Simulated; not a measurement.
**LaGe3Ir: settings compared**

The input file (plane waves):

```yaml
crystal:
  lattice:
    - [0.0, 4.452456, 0.0]
    - [4.452456, 0.0, 0.0]
    - [2.226228, 2.226228, -5.114813]
  atoms:
    - { symbol: Ir, position: [0.0, 0.0, 0.0] }
    - { symbol: Ge, position: [0.7599, 0.7599, 0.4802] }
    - { symbol: Ge, position: [0.6088, 0.1088, 0.7824] }
    - { symbol: Ge, position: [0.1088, 0.6088, 0.7824] }
    - { symbol: La, position: [0.3455, 0.3455, 0.309] }
  symmetry: { tolerance: 0.0003 }
kpoints:
  mp_grid: { grid: [5, 5, 5], shift: [0, 0, 0] }
magnetization:
  spin_polarized: false
scf:
  occupations: { method: methfessel_paxton, width: 0.0273 }
hamiltonian:
  pseudopotentials: { kind: paw }
  xc: pbe
basis:
  ecutwfc: 420
output:
  forces: true
  stress: true
  eigenvalues: true
  write_density: true
  write_potential: true
  elf: true
  volumetric_format: npy
```

The command:

```bash
dft run input.yaml --threads 1 --pin off --max-ram 2560MiB --backend cpu --events-out ev --progress --plain --runs-dir out
```

Origin of the cell: a known structure type with other elements, at an estimated volume, so it need not be a known compound.

Output of this run (shortened):

```
Pseudopotentials: kind: paw
Pseudopotential: Ir, paw, valence charge 17, recommended cutoff 420 eV (normal), Ir.paw
Pseudopotential: Ge, paw, valence charge 14, recommended cutoff 420 eV (normal), Ge.paw
Pseudopotential: La, paw, valence charge 11, recommended cutoff 420 eV (normal), La.paw
Functional definition: PBE
  exchange = pbe_x(kappa = kappa, mu = beta*pi^2/3)
  correlation = pbe_c(beta = beta)
Crystal: 5 atoms, lattice volume = 101.398 Å³
Basis set: ecut = 420 eV, 1993 PW (Γ), exchange–correlation on 60×60×90 points (8 copies of the dense FFT grid, shifted against one another)
Bands: 42, of which v1, the nominal top of the filled ones, is band 35 counted from 1 (34 counted from 0)
Symmetry: 8 space group operations
Space group: I4mm (ITA 107), of the structure as read, at distance tolerance 1.4e-3 Å
[… 7 lines left out …]
Initial density: superposition of atomic densities (neutral atoms: chi_scale 0, normalization atom), corrected by the library's trained network
Functional: x = pbe(κ = 0.804, μ = 0.219515), c = pbe(β = 0.066725)
SCF iter   1: F=—  HF=-31073.927831 eV  Δρ=3.49e-3  dr2=1.38e-2
SCF iter   2: F=—  HF=-31073.927944 eV  S|Δr|=    0.00e0  Δρ=1.79e-3  dr2=2.43e-3  defer=36
SCF iter   3: F=—  HF=-31073.928479 eV  S|Δr|=    0.00e0  Δρ=4.93e-4  dr2=2.24e-4  defer=36
SCF iter   4: F=—  HF=-31073.928537 eV  S|Δr|=    0.00e0  Δρ=1.14e-4  dr2=1.06e-5  defer=36
SCF iter   5: F=—  HF=-31073.928549 eV  S|Δr|=    0.00e0  Δρ=3.36e-5  dr2=8.83e-7  defer=36
SCF iter   6: F=—  HF=-31073.928549 eV  S|Δr|=    0.00e0  Δρ=1.35e-5  dr2=1.45e-7
SCF iter   7: F=-31073.928549 eV  HF=-31073.928549 eV  S|Δr|=    0.00e0  Δρ=4.69e-6  dr2=1.66e-8
SCF 1 converged in 7 iterations: F = -31073.928549 eV  dr2 = 1.66e-8
SCF converged after 7 iterations
Stability not checked: this state was not tested for a lower state beside it, because cold or Methfessel-Paxton smearing, or corrected tetrahedra, fill the levels in a way that the test cannot read (fill_not_monotonic; […]
Free energy (F): -31073.928549 eV
Harris-Foulkes:  -31073.928549 eV  (|F-HF|=1.28e-8)
Internal energy: -31073.928409 eV  (E = F + TS)
E sigma→0 (E₀):  -31073.928514 eV
Entropy (-TS):   -0.000140 eV (-0.028 meV/atom)
Fermi energy:    13.910785 eV
--- Per-component energies (eV) ---
  E_band       = -514.546315
  E_kinetic    = 1150.088912
  E_local      = -9033.115121  (includes V_loc(G=0)·N_el)
  E_nonlocal   = 1423.183007
  E_hartree    = 3910.633694
  E_xc         = -635.609933
  E_vxc        = -643.692150  (∫ρ·V_xc dr)
  E_paw        = -20698.811809  (= ΣΔE_a)
  E_vpaw       = -1232.277317  (= ΣTr[D̂ρ^β])
  E_aug_tail   = 0.000994  (compensation charges beyond the density's cutoff)
  E_ewald      = -7190.298153
  E_smearing   = -0.000140  (= −TS)
  Σ components = -31073.928549   (vs F -31073.928549, Δ=0.00e0)
--- Forces (eV/Å), atoms counted from 1 ---
  atom   1  Ir     0.000000     0.000000     0.066073
  atom   2  Ge     0.000000     0.000000     0.618069
  atom   3  Ge    -0.000000     0.000000    -0.339526
  atom   4  Ge     0.000000     0.000000    -0.339526
  atom   5  La     0.000000     0.000000    -0.005120
  max |Σ_I F_I| component: 3.04e-5 eV/Å
--- Stress (GPa, compression-positive) ---
        0.416966       0.000000       0.000000
        0.000000       0.416966       0.000000
        0.000000       0.000000      -1.464615
  P = ⅓ Tr σ = -0.2102 GPa (-2.102 kbar)
```

The same input was run again with these changes:

1. `kpoints.mp_grid.shift` [0, 0, 0] → [0.5, 0.5, 0.5]
2. `scf.mixing.algorithm` default → msr1; `scf.mixing.beta` default → 0.7; `scf.mixing.ndim` default → 4
3. `basis.ecutwfc` 420 → "250 eV"; `scf.mixing.preconditioner` default → kerker
4. `kpoints.mp_grid.grid` [5, 5, 5] → [1, 1, 1]; `scf.max_iter` default → 80

| run | end | SCF iterations | P (GPa) | max force component (eV/Å) | moment (μB) | ΔE(σ→0) (meV/atom) |
| --- | --- | --- | --- | --- | --- | --- |
| base | converged | 7 | -0.21 | 0.618 | – | 0 |
| 1 | converged | 8 | -0.27 | 0.457 | – | -6.07 |
| 2 | converged | 8 | -0.21 | 0.618 | – | 0.00 |
| 3 | converged | 9 | -0.61 | 0.739 | – | 1126.24 |
| 4 | converged | 10 | 0.81 | 1.591 | – | 661.49 |

Energies are compared only where functional, datasets, charge and starting cell are the same.

Not properties of the system: run 3 (too coarse or loose: `basis.ecutwfc` = "250 eV"), run 4 (one k-point for a small cell).

Caveats of the base run: no moments, though an odd count or open d shells may carry them; no spin-orbit coupling, though heavy elements are present; the k mesh is coarse if the cell is a metal.

Run 1: the k mesh keeps only part of the crystal's symmetry.
Run 3: the cutoff lies below the datasets' advice.

Time of the base run: 10 s on 1 thread of Arm Neoverse V2, with other jobs on the host, peak memory 0.38 GiB, from the program's own first density.
